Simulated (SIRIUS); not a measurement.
The system is TePt.

```
Te Pt
1.0
     0.00000    2.87303    2.87303
     2.87303    0.00000    2.87303
     2.87303    2.87303    0.00000
Te Pt
1 1
Direct
  0.75000 0.75000 0.75000
  0.00000 0.00000 0.00000
```

The cell was built by a generator and needn't be a form met in nature.

Base run:

* Program: SIRIUS 7.10.0
* Functional: WC
* Potentials or basis: PseudoDojo 0.4.1 PBE standard (scalar relativistic)
* Cutoff: 1152 eV
* Density cutoff: 4606 eV
* k mesh: 7 × 7 × 7
* Occupations: fermi-dirac, width 0.05 eV
* Spin: no spin polarisation

Its results: band gap on the k mesh none (metal or under the smearing width); pressure 15.1 GPa.

Question: The run is repeated on the same cell with these changes: functional from WC to RPBE; libxc names from ["XC_GGA_X_WC", "XC_GGA_C_PBE"] to ["XC_GGA_X_RPBE", "XC_GGA_C_PBE"]. What comes out?

Answer: Band gap on the k mesh none (metal or under the smearing width); pressure 21.5 GPa.

Caveats: the potentials were made for another functional, which shifts forces and pressure.

Wall-clock times with 2 atoms in the input: WC single point, 43 s; RPBE single point, 43 s. They ran on one thread of Arm Neoverse V2. The times give a sense of scale, and aren't a controlled comparison. The hosts were shared with other jobs.
